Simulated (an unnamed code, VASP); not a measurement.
**La: VASP beside the unnamed code**

The input INCAR:

```
SYSTEM = La
PREC     = Accurate       ! precision mode
ENCUT    = 600            ! plane-wave cutoff, eV
EDIFF    = 1E-6           ! SCF threshold, eV
ISMEAR   = -1             ! smearing method
SIGMA    = 0.1            ! smearing width, eV
LREAL    = .FALSE.        ! projectors in reciprocal space
LASPH    = .TRUE.         ! aspherical terms in the spheres
NELM     = 100            ! most SCF steps
ALGO     = Normal         ! electronic algorithm
ISIF     = 3              ! what is computed and relaxed
LWAVE    = .FALSE.        ! write WAVECAR
LCHARG   = .FALSE.        ! write CHGCAR
GGA      = CA             ! functional
IBRION   = 2              ! ionic algorithm
NSW      = 80             ! ionic steps
EDIFFG   = -0.01          ! ionic threshold
```

KPOINTS

```
regular mesh
0
G
  8 8 8
  0 0 0
```

File POSCAR:

```
La
1.0
    0.0000000000      3.6965376151      3.6965376151
    3.6965376151      0.0000000000      3.6965376151
    3.6965376151      3.6965376151      0.0000000000
La
2
Direct
    0.1250000000      0.1250000000      0.1250000000
    0.8750000000      0.8750000000      0.8750000000
```

Input for the unnamed code:

```yaml
crystal:
  lattice:
    - [0.0, 3.6965376151, 3.6965376151]
    - [3.6965376151, 0.0, 3.6965376151]
    - [3.6965376151, 3.6965376151, 0.0]
  atoms:
    - { symbol: La, position: [0.125, 0.125, 0.125] }
    - { symbol: La, position: [0.875, 0.875, 0.875] }
hamiltonian:
  xc: lda
  pseudopotentials:
    kind: paw
    paw:
      La: "pseudopotentials/La.paw"
basis:
  ecutwfc: 420
  fft_grid_basis: typed
kpoints:
  mp_grid: { grid: [8, 8, 8], shift: [0, 0, 0] }
magnetization:
  spin_polarized: false
scf:
  occupations: { method: fermi_dirac, width: 0.1 }
relax:
  max_steps: 60
  f_tol: 0.01
  cell: {}
```

The cell was built by a generator and needn't be a form met in nature.

Alike in both runs: task relaxation of cell and atoms; functional LDA; k mesh 8 × 8 × 8; occupations fermi-dirac, width 0.1 eV; no spin polarisation.

|  | VASP | unnamed code |
| --- | --- | --- |
| version | VASP 6.6.1 | unnamed code |
| potentials or method | VASP PAW LDA potentials, release 64 (La) | plane waves (420 eV) with PAW, scalar-relativistic |
| plane-wave cutoff (eV) | 600 | 420 |
| valence electrons in the cell | 22 | 22 |

VASP gave:

```
relaxed volume (Å³/atom)                                     : 34.57
relaxed cell length with the largest relative difference (Å) : 4.607
energy change over the relaxation (meV/atom)                 : -529
```

**Question.** What did the unnamed code give for the same quantities?

**Answer.** Relaxed volume (Å³/atom): 34.60; relaxed cell length with the largest relative difference (Å): 4.608; energy change over the relaxation (meV/atom): -517.

The unnamed code warned: «pseudo_functional_mismatch».

Caveats: the volume moved by over 15 % (VASP). Spin-orbit coupling is left out, which matters for the levels of La.
